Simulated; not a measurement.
# Pressure against volume: LaBi

```cif
data_structure
_symmetry_space_group_name_H-M 'F-43m'
_symmetry_Int_Tables_number 216
_cell_length_a 7.4074
_cell_length_b 7.4074
_cell_length_c 7.4074
_cell_angle_alpha 90.000
_cell_angle_beta 90.000
_cell_angle_gamma 90.000
_cell_volume 406.44
loop_
_atom_site_label
_atom_site_type_symbol
_atom_site_symmetry_multiplicity
_atom_site_Wyckoff_symbol
_atom_site_fract_x
_atom_site_fract_y
_atom_site_fract_z
_atom_site_occupancy
La1 La 4 a 0.00000 0.00000 0.00000 1
Bi1 Bi 4 d 0.25000 0.25000 0.75000 1
```

The runs use the primitive cell with vectors (0.000, 3.704, 3.704), (3.704, 0.000, 3.704), (3.704, 3.704, 0.000) Å, to which the k mesh refers.

The structure comes from a relaxation in the same program, started in the zincblende type, and has space group F-43m. Whether it is a known phase or the ground state wasn't checked.

No spin–orbit coupling, which matters for the heavy atoms here.

Levels of theory: DFT, PBE, all-electron LAPW, scalar-relativistic; DFT, PBE, PAW with the program's default frozen-core files, scalar-relativistic.

For LAPW: a Γ-centred 10×10×10 k mesh, Fermi–Dirac smearing of 0.05 eV, basis error target 1 meV/atom, no spin polarisation. PAW takes a cutoff of 420 eV at this cell. The runs share mesh, smearing and spin set-up. Plane-wave (PAW) pressures include the program's estimate of the Pulay term.

The cell above is scaled evenly, with fractional coordinates and shape held.

```tsv
V/V(cell)	V (Å³/atom)	P, LAPW (GPa)	P, PAW (GPa)	gap on the k mesh, LAPW (eV)
0.9600	48.772	1.32	1.31	1.21
0.9800	49.788	0.63	0.62	1.23
1.0000	50.804	0.01	0.00	1.25
1.0200	51.821	-0.55	-0.56	1.25
1.0400	52.837	-1.05	-1.06	1.24
```

**Question.** What do Birch–Murnaghan fits to the pressures give?

**Answer.** LAPW: V0 = 50.83 Å³/atom, B0 = 29 GPa, B0′ = 4.1; PAW: V0 = 50.81 Å³/atom, B0 = 29 GPa, B0′ = 4.1.

PAW's V0 lies -0.03 % from the all-electron value and its B0 0.0 %. Symmetry fixes shape and coordinates here, so this is the relaxed modulus.

Cost: 10 timed runs behind this (inputs of 2 atoms) took 5.6 to 30 s of wall time each (median 20 s), on one thread (processor not recorded). The program was a development build.
